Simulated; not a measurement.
All numbers below come from DFT PBE, scalar-relativistic, plane waves, PAW. Settings: cutoff 420 eV, Γ-centred meshes spaced at most about 0.3 Å⁻¹, and about 0.25 Å⁻¹ or finer for metals (2π included), Gaussian smearing. No spin polarisation.

These are static total energies at zero pressure.

Two forms of MgCd2TeSe2 were relaxed alike.

A.

```
Mg Cd Te Se
1.0
     4.08585    0.00000    0.00000
    -2.04292    3.53845    0.00000
     0.00000    0.00000   10.13963
Mg Cd Te Se
1 2 1 2
Cartesian
  0.0000 0.0000 5.0698
  2.0429 1.1795 8.2562
  0.0000 2.3590 1.8834
  0.0000 0.0000 0.0000
  2.0429 1.1795 3.5413
  0.0000 2.3590 6.5983
```

B.

```
Mg Cd Te Se
1.0
     4.19327    0.00000    0.00000
    -2.09664    3.63148    0.00000
     0.00000    0.00000   11.90753
Mg Cd Te Se
1 2 1 2
Direct
  0.00000 0.00000 0.50000
  0.33333 0.66667 0.83102
  0.66667 0.33333 0.16898
  0.00000 0.00000 0.00000
  0.00000 0.00000 0.70455
  0.00000 0.00000 0.29545
```

Problem. Which form is favoured at zero pressure, and by what margin per atom?

Solution. A is lower, by 0.34 eV/atom. A has space group P-3m1 (No. 164), 24.4 Å³/atom and no gap on its mesh; B has space group P-3m1 (No. 164), 30.2 Å³/atom and no gap. Counting Se or Te atoms around Cd and Mg (for each partner element, those within 1.25 times its shortest distance or 1.15 times the sum of covalent radii, where it is the nearest in units of that sum or under 1.3), A has Mg 6, Cd 6 and B has Mg 2, Cd 6. The denser one is the lower, and pressure would at first widen the difference. In A, Mg is surrounded by 6 Se at 2.81 Å; Cd is surrounded by 3 Se at 2.88 Å and 3 Te at 3.02 Å; around Te lie 6 Cd at 3.02 Å; Se is surrounded by 3 Mg at 2.81 Å and 3 Cd at 2.88 Å. In B, Mg is surrounded by 2 Se at 2.44 Å; Cd is surrounded by 3 Se at 2.85 Å and 3 Te at 3.15 Å; around Te lie 6 Cd at 3.15 Å and 2 Se at 3.52 Å; around Se lie 1 Mg at 2.44 Å, 3 Cd at 2.85 Å and 1 Te at 3.52 Å. Both come from invented guesses.

Spin–orbit coupling, which can matter for Te, is left out. Cells relaxed within their symmetry can be saddle points.
